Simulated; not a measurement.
**ThIr2 (MgCu2 type): other levels of theory at one geometry**

One table from this session's results is given with a row withheld; the runs are named, their logs left out.

Program: an electronic-structure code. Level of theory: DFT at several levels, plane waves, PAW. These are calculated values, not measurements.

2 further runs of the same task are left out: 2 that didn't finish.

### The starting structure

The structure is cubic, space group Fd-3m (No. 227). Conventional cell: a = 7.708 Å, b = 7.708 Å, c = 7.708 Å, α = 90.00°, β = 90.00°, γ = 90.00°. Th (site symmetry -43m) has 12 Ir at 3.20 Å and 4 Th at 3.34 Å as nearest neighbours. Ir (site symmetry -3m) is surrounded by 6 Ir at 2.73 Å.

Structure file:

```cif
data_structure
_symmetry_space_group_name_H-M 'Fd-3m:1'
_symmetry_Int_Tables_number 227
_cell_length_a 7.7077
_cell_length_b 7.7077
_cell_length_c 7.7077
_cell_angle_alpha 90.000
_cell_angle_beta 90.000
_cell_angle_gamma 90.000
_cell_volume 457.90
loop_
_atom_site_label
_atom_site_type_symbol
_atom_site_symmetry_multiplicity
_atom_site_Wyckoff_symbol
_atom_site_fract_x
_atom_site_fract_y
_atom_site_fract_z
_atom_site_occupancy
Th1 Th 8 a 0.25000 0.25000 0.25000 1
Ir1 Ir 16 d 0.12500 0.62500 0.12500 1
```

This cell comes from an earlier session at PBE: 19.079 Å³/atom at -0.03 GPa, on a 8×8×8 mesh, a metal on this mesh.

Levels to run: PBE+SOC; r²SCAN; PBEsol; LDA. Hardware: 4 threads of Arm Neoverse V1, shared host.

The first run:

input.yaml reads:

```yaml
crystal:
  lattice:
    - [0.0, 3.8538334068, 3.8538334068]
    - [3.8538334068, 0.0, 3.8538334068]
    - [3.8538334068, 3.8538334068, 0.0]
  atoms:
    - { symbol: Th, position: [0.75, 0.75, 0.75] }
    - { symbol: Th, position: [0.5, 0.5, 0.5] }
    - { symbol: Ir, position: [0.125, 0.125, 0.125] }
    - { symbol: Ir, position: [0.625, 0.125, 0.125] }
    - { symbol: Ir, position: [0.125, 0.625, 0.125] }
    - { symbol: Ir, position: [0.125, 0.125, 0.625] }
basis:
  ecutwfc: 420
  ecutrho_ratio: 4
kpoints:
  mp_grid: { grid: [8, 8, 8] }
hamiltonian:
  xc: pbe
scf:
  occupations: { method: gaussian, width: 0.05 }
output:
  forces: true
  stress: true
  eigenvalues: true
  populations: true
  hubbard: { sites: [{ species: Th, l: f }] }
  dos: { projected: true, de: 0.02 }
  write_density: true
  write_potential: true
  elf: true
  volumetric_format: npy
magnetization:
  noncollinear: true
  spin_orbit: true
```

Command:

```
$ dft run input.yaml --threads 4 --pin off --max-ram 8192MiB --backend cpu --events-out ev --progress --plain --runs-dir out
```

Steps of the session up to this table: PBE+SOC; r²SCAN; PBEsol; LDA.

One table of the session follows, with a row left open; its other results are not shown here.

| level | pressure (GPa) |
| --- | --- |
| PBE | 0.0 |
| LDA | -11.0 |
| PBEsol | -7.4 |
| PBE+SOC | ? |
| r²SCAN | -2.8 |

Estimate the missing values for PBE+SOC.

As computed: pressure (GPa): 0.2. In the column «pressure (GPa)» it is the highest.

The pressure runs from -11.0 GPa (LDA) to 0.2 GPa (PBE+SOC); a negative pressure means that level wants a smaller cell, a positive one a larger cell. Total energies of different levels have different zeros and can't be compared.

Wall times with 6 atoms in the input: LDA single point, 4.6 s; PBEsol single point, 4.6 s; r2SCAN single point, 11 s; PBE single point, 28 s; PBE single point with spin-orbit coupling, 49 s. They ran on 4 threads of Arm Neoverse V1. The times give a sense of scale, and aren't a controlled comparison. The machines were shared, so the times are rough. The program was a development build.
